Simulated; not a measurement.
The calculation used an electronic-structure code, DFT PBE, scalar-relativistic, plane waves, PAW. All cells share a 420 eV cutoff and Γ-centred k meshes spaced about 0.3 Å⁻¹ or finer (0.25 for metals, 2π included). No spin polarisation.

Temperature and zero-point effects are left out.

Compare these two cells of NbTe2Mo3, each relaxed at this level.

A.

```xyz
6
Lattice="3.3313 0.0000 0.0000 0.0000 3.3313 0.0000 0.0000 0.0000 11.2694" Properties=species:S:1:pos:R:3 pbc="T T T"
Nb    1.6656    1.6656    3.3950
Te    1.6656    1.6656    9.4701
Te    0.0000    0.0000    1.7513
Mo    0.0000    0.0000    4.9039
Mo    1.6656    1.6656    6.3977
Mo    0.0000    0.0000    7.8904
```

B.

```xyz
6
Lattice="3.3119 0.0000 0.0000 0.0000 3.3119 0.0000 0.0000 0.0000 11.4474" Properties=species:S:1:pos:R:3 pbc="T T T"
Nb    0.0000    0.0000    4.9482
Te    1.6560    1.6560    9.6170
Te    0.0000    0.0000    1.8302
Mo    1.6560    1.6560    6.5364
Mo    1.6560    1.6560    3.4231
Mo    0.0000    0.0000    7.9873
```

Problem. Which placement of the atoms is lower in energy, and by how much?

Solution. B is lower, by 10 meV/atom. The two share one framework of sites and differ in which element sits where. A has space group P4mm (No. 99), 20.8 Å³/atom and no gap on its mesh; B has space group P4mm (No. 99), 20.9 Å³/atom and no gap. Counting Te atoms around Mo and Nb (those within 1.25 times the shortest such distance or 1.15 times the sum of covalent radii; a slash parts the counts of unlike sites), A has Nb 4, Mo 1/4 and B has Nb 1, Mo 1/4. In A, Nb has 4 Mo at 2.80 Å, 4 Te at 2.87 Å, 1 Mo at 3.00 Å and 4 Nb at 3.33 Å; around Te on its first site lie 4 Mo at 2.84 Å, 1 Mo at 3.07 Å and 4 Te at 3.33 Å; Mo on its first site is surrounded by 4 Mo at 2.79 Å, 4 Nb at 2.80 Å, 1 Mo at 2.99 Å, 1 Te at 3.15 Å and 4 Mo at 3.33 Å; 3 more sites not described. In B, Nb is surrounded by 8 Mo at 2.79–2.83 Å, 1 Mo at 3.04 Å, 1 Te at 3.12 Å and 4 Nb at 3.31 Å; Te on its first site has 4 Mo at 2.85 Å, 1 Mo at 3.08 Å and 4 Te at 3.31 Å; around Mo on its first site lie 4 Mo at 2.75 Å, 4 Nb at 2.83 Å, 1 Te at 3.08 Å, 1 Mo at 3.11 Å and 4 Mo at 3.31 Å; 3 more sites not described. Both come from invented guesses.

The k mesh leaves some 4 meV/atom of noise in the energy of each metallic cell. No dispersion correction is applied, so the spacing and binding between layers, chains or molecules are poorly described (P4mm at 20.8 Å³/atom, P4mm at 20.9 Å³/atom), and this can change margins and order among such cells. These runs have no spin–orbit coupling, which can matter for Te.

Wall times, where recorded: PBE cell relaxation (6 runs, 6 atoms), 20 s to 2 min each on one thread; PBE phonon run, 8 min on 3 threads. They ran on Intel Xeon 6975P-C (Granite Rapids). Launch command of the longest: `dft run input.yaml --threads 3 --pin off --max-ram 7680MiB --backend cpu --events-out ev --progress --plain --runs-dir out`. This isn't a like-for-like benchmark. The hosts were shared with other jobs. The program was a development build.
